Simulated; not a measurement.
# HfN: the cost of one run

Computed with an electronic-structure code (DFT PBE, scalar-relativistic, plane waves, PAW, unless a step's input says otherwise).

### Step 1. The starting structure

It takes space group P-6m2 (No. 187, hexagonal). The conventional cell has a = 3.530 Å, b = 3.530 Å, c = 23.800 Å, α = 90.00°, β = 90.00°, γ = 120.00°. Around Hf (site symmetry -6m2) lie 3 N at 2.04 Å. N (site symmetry -6m2) has 3 Hf at 2.04 Å as nearest neighbours.

As a file:

```cif
data_structure
_symmetry_space_group_name_H-M 'P-6m2'
_symmetry_Int_Tables_number 187
_cell_length_a 3.5297
_cell_length_b 3.5297
_cell_length_c 23.8000
_cell_angle_alpha 90.000
_cell_angle_beta 90.000
_cell_angle_gamma 120.000
_cell_volume 256.79
loop_
_atom_site_label
_atom_site_type_symbol
_atom_site_symmetry_multiplicity
_atom_site_Wyckoff_symbol
_atom_site_fract_x
_atom_site_fract_y
_atom_site_fract_z
_atom_site_occupancy
Hf1 Hf 1 a 0.00000 0.00000 0.00000 1
N1 N 1 c 0.33333 0.66667 0.00000 1
```

The cell was relaxed beforehand at this level, from a generated guess; it is a trial structure. At a tolerance of 0.05 Å it has layer group p-6m2 (No. 78); it has 5.39 Å²/atom, an uncorrected energy of -0.48 eV/atom over the elements.

It is a sheet, periodic along a and b, with vacuum along c; volumes and pressures of the box carry no meaning, and space groups named for it are those of the box.

### Step 2. Bands, states and charges

The input, input.yaml:

```yaml
crystal:
  lattice:
    - [3.529700205, -2.2e-07, 0.0]
    - [-1.764849912, 3.0568101553, 0.0]
    - [0.0, 0.0, 23.8]
  atoms:
    - { symbol: Hf, position: [0.0, 0.0, 0.2941176471] }
    - { symbol: "N", position: [0.3333333333, 0.6666666667, 0.2941176471] }
  periodic: [true, true, false]
basis:
  ecutwfc: 420
kpoints:
  mp_grid: { grid: [18, 18, 1] }
  band_path:
    path:
      - [0.0, 0.0, 0.0]
      - [0.5, 0.0, 0.0]
      - [0.33333333, 0.33333333, 0.0]
      - [0.0, 0.0, 0.0]
    npoints: 14
hamiltonian:
  xc: pbe
scf:
  occupations: { method: gaussian, width: 0.1 }
  n_extra_bands: 6
output:
  forces: true
  stress: true
  eigenvalues: true
  populations: true
  dos: { projected: true, de: 0.02, nscf_kmesh: { grid: [22, 22, 1] } }
  bader: true
  write_density: true
  write_potential: true
  elf: true
  volumetric_format: npy
```

Command:

```console
> dft run input.yaml --threads 1 --pin off --max-ram 2048MiB --backend cpu --events-out ev --progress --plain --runs-dir out
```

What time and memory should one allow on 1 thread of AMD EPYC 7R43 (Zen 3), shared host?

About 1.7 min, with a peak of 0.61 GiB.
